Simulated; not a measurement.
**GaNiF₆, single run**

Launch command:

```bash
dft run input.yaml --threads 1 --pin off --max-ram 2560MiB --backend cpu --events-out ev --progress --plain --runs-dir out
```

The input file (plane waves):

```yaml
crystal:
  lattice:
    - [2.582688, 4.318397, 0.014624]
    - [-2.512339, 4.277781, -0.050622]
    - [-2.477689, 1.393878, 4.462803]
  atoms:
    - { symbol: Ni, position: [0.523396, 0.992945, 0.541608], spin: 1.7 }
    - { symbol: Ga, position: [8.8e-05, 0.019369, 0.019852] }
    - { symbol: F, position: [0.409008, 0.589422, 0.217574] }
    - { symbol: F, position: [0.989574, 0.129949, 0.263645] }
    - { symbol: F, position: [0.845513, 0.729064, 0.271694] }
    - { symbol: F, position: [0.58858, 0.434581, 0.760606] }
    - { symbol: F, position: [0.91819, 0.862625, 0.690329] }
    - { symbol: F, position: [0.211013, 0.182721, 0.770193] }
kpoints:
  mp_grid: { grid: [4, 5, 4], shift: [0.5, 0.0, 0.5] }
magnetization:
  spin_polarized: true
scf:
  occupations: { method: fermi_dirac }
  eigensolver: { kind: davidson }
hamiltonian:
  pseudopotentials: { kind: paw }
  xc: pbe
  hubbard:
    projectors: all-electron-ortho-atomic
    sites: [{ species: Ni, l: d, u_eff: 6.14 }]
basis:
  ecutwfc: 420
output:
  forces: true
  stress: true
  eigenvalues: true
  write_density: true
  write_potential: true
  elf: true
  volumetric_format: npy
```

Origin of the cell: a cell with some sites substituted, so it need not be a known compound.

The smearing width isn't typed, so it takes its default of 0.1 eV.

Output (shortened):

```
SCF iter   1: F=—  HF=-14495.215577 eV  Δρ=2.68e-1  dr2=1.30e2  dr2_m=5.77e0  M=0.043 μB ∫|m|=0.096 μB
SCF iter   2: F=—  HF=-14471.432662 eV  Δρ=1.53e-1  dr2=5.42e1  dr2_m=2.27e0  M=0.378 μB ∫|m|=0.424 μB
SCF iter   3: F=—  HF=-14466.068251 eV  Δρ=8.22e-2  dr2=6.23e0  dr2_m=1.27e0  M=2.008 μB ∫|m|=2.015 μB  defer=1
SCF iter   4: F=—  HF=-14464.966658 eV  Δρ=3.76e-2  dr2=2.88e0  dr2_m=3.58e-2  M=2.120 μB ∫|m|=2.141 μB  defer=27
SCF iter   5: F=—  HF=-14465.532909 eV  Δρ=4.72e-2  dr2=2.11e0  dr2_m=3.62e-1  M=2.563 μB ∫|m|=2.582 μB  defer=2
SCF iter   6: F=—  HF=-14466.283562 eV  Δρ=3.26e-2  dr2=1.67e0  dr2_m=1.32e-1  M=2.711 μB ∫|m|=2.734 μB  defer=7
SCF iter   7: F=—  HF=-14466.686714 eV  Δρ=1.72e-2  dr2=3.28e-1  dr2_m=5.53e-2  M=2.534 μB ∫|m|=2.567 μB  defer=1
SCF iter   8: F=—  HF=-14467.030779 eV  Δρ=1.72e-2  dr2=4.50e-1  dr2_m=3.44e-2  M=2.683 μB ∫|m|=2.716 μB  defer=27
SCF iter   9: F=—  HF=-14467.167040 eV  Δρ=1.38e-2  dr2=2.24e-1  dr2_m=4.11e-2  M=2.808 μB ∫|m|=2.838 μB  defer=9
SCF iter  10: F=—  HF=-14467.274811 eV  Δρ=4.39e-3  dr2=2.55e-2  dr2_m=5.04e-3  M=2.839 μB ∫|m|=2.875 μB
[… 23 lines left out …]
SCF iter  34: F=—  HF=-14467.478004 eV  Δρ=2.95e-5  dr2=8.42e-7  dr2_m=1.35e-7  M=2.943 μB ∫|m|=2.989 μB
SCF iter  35: F=—  HF=-14467.478005 eV  Δρ=2.22e-5  dr2=4.70e-7  dr2_m=7.80e-8  M=2.943 μB ∫|m|=2.989 μB
SCF iter  36: F=—  HF=-14467.478006 eV  Δρ=2.42e-5  dr2=6.04e-7  dr2_m=9.90e-8  M=2.943 μB ∫|m|=2.989 μB
SCF iter  37: F=—  HF=-14467.478007 eV  Δρ=1.68e-5  dr2=2.77e-7  dr2_m=4.11e-8  M=2.943 μB ∫|m|=2.989 μB
SCF iter  38: F=—  HF=-14467.478007 eV  Δρ=2.08e-5  dr2=4.52e-7  dr2_m=5.49e-8  M=2.943 μB ∫|m|=2.989 μB
SCF iter  39: F=—  HF=-14467.478008 eV  Δρ=2.47e-5  dr2=6.61e-7  dr2_m=7.90e-8  M=2.943 μB ∫|m|=2.989 μB
SCF iter  40: F=—  HF=-14467.478008 eV  Δρ=1.85e-5  dr2=3.54e-7  dr2_m=5.26e-8  M=2.943 μB ∫|m|=2.989 μB
SCF iter  41: F=—  HF=-14467.478009 eV  Δρ=1.65e-5  dr2=2.85e-7  dr2_m=4.55e-8  M=2.943 μB ∫|m|=2.989 μB
SCF iter  42: F=—  HF=-14467.478009 eV  Δρ=1.85e-5  dr2=3.53e-7  dr2_m=5.91e-8  M=2.943 μB ∫|m|=2.989 μB
SCF iter  43: F=-14467.478009 eV  HF=-14467.478009 eV  Δρ=5.41e-6  dr2=2.23e-8  dr2_m=5.05e-9  M=2.943 μB ∫|m|=2.989 μB
an SCF along what the orbitals of the run's state read of its open shells (or to have them read: on a GPU, or by another smearing), with the run's symmetry operations kept, reached no lower state that the run goes on to. […]
SCF converged after 43 iterations
Magnetization: 2.9432 μB (37.9716 up, 35.0284 down)
Absolute magnetization: 2.9876 μB (∫|ρ↑−ρ↓|, with the PAW one-centre terms)
Spin contamination: 0.0177 ħ² per cell (⟨S²⟩ above its minimum at these occupations)
Per-site moments (μB) at R_I (Å): [(1.695554, 0.743628), (0.003755, 0.663413), (0.179901, 0.780472), (0.116992, 0.663413), (0.242251, 0.804754), (0.123579, 0.790801), (0.223175, 0.743628), (0.092257, 0.761913)]
Free energy (F): -14467.478009 eV
Harris-Foulkes:  -14467.478009 eV  (|F-HF|=1.72e-9)
Internal energy: -14467.304124 eV  (E = F + TS)
E sigma→0 (E₀):  -14467.391066 eV
Entropy (-TS):   -0.173885 eV (-21.736 meV/atom)
Fermi energy:    2.057705 eV
--- Per-component energies (eV) ---
  E_band       = -895.894362
  E_kinetic    = 1618.576029
  E_local      = -10433.117766  (includes V_loc(G=0)·N_el)
  E_nonlocal   = 1520.712067
  E_hartree    = 4270.821031
  E_xc         = -621.412027
  E_vxc        = -766.317679  (∫ρ·V_xc dr)
  E_hubbard    = 0.536939  (on-site DFT+U / exact-exchange correction)
  E_vhub       = -23.888497  (the Hubbard potential's part of the band-sum identity)
  E_paw        = -4834.717418  (= ΣΔE_a)
  E_vpaw       = -1353.517949  (= ΣTr[D̂ρ^β])
  E_aug_tail   = 0.012902  (compensation charges beyond the density's cutoff)
  E_ewald      = -5988.715880
  E_smearing   = -0.173885  (= −TS)
  Σ components = -14467.478009   (vs F -14467.478009, Δ=0.00e0)
--- Forces (eV/Å), atoms counted from 1 ---
  atom   1  Ni    -0.939191    -1.529015    -0.631877
  atom   2  Ga     3.552785    -4.087784    -4.403777
  atom   3  F      0.585029    -1.105920     0.553884
  atom   4  F     -3.403360     4.867313     4.091237
  atom   5  F     -0.565284    -0.320900    -0.502055
  atom   6  F     -0.251581     0.933279    -0.263808
  atom   7  F     -0.085892     0.770267     1.961662
  atom   8  F      1.107515     0.472783    -0.805273
  max |Σ_I F_I| component: 2.20e-5 eV/Å
--- Stress (GPa, compression-positive) ---
        3.813927      -2.361793      -5.277397
       -2.361515       6.569412       7.579047
       -5.277320       7.579303      10.837206
  P = ⅓ Tr σ = 7.0735 GPa (70.735 kbar)
Occupation matrices written to <dir>
```

Caveats: one start, so the magnetic state may not be the lowest; the k mesh is coarse if the cell is a metal.

It ran for 4.7 min on 1 thread of Arm Neoverse V2, with other jobs on the host, peak memory 1.1 GiB, from the program's own first density.
